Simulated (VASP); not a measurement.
## CuCl (rocksalt): gaps by functional in VASP

```xyz
2
Lattice="0.0000 2.5408 2.5408 2.5408 0.0000 2.5408 2.5408 2.5408 0.0000" Properties=species:S:1:pos:R:3 pbc="T T T"
Cu    0.0000    0.0000    0.0000
Cl    2.5408    2.5408    2.5408
```

All runs share this cell. Band v is the last that the valence electrons fill when counted band by band, and c is the next. A negative gap between them is a band overlap, as in a metal.

| level | gap (eV) | least direct gap (eV) | pressure (GPa) |
| --- | --- | --- | --- |
| PBE | 0.36 | 1.79 | 2.1 |
| r²SCAN | 0.88 | 2.20 | 0.0 |
| LDA | 0.27 | 1.76 | -6.3 |
| PBEsol | 0.25 | 1.73 | -3.0 |

Timing: 4 timed runs behind this (inputs of 2 atoms) took 20 to 72 s of wall time each, on one MPI rank of Intel Xeon Platinum 8488C. The hosts were shared with other jobs, which can slow a run.
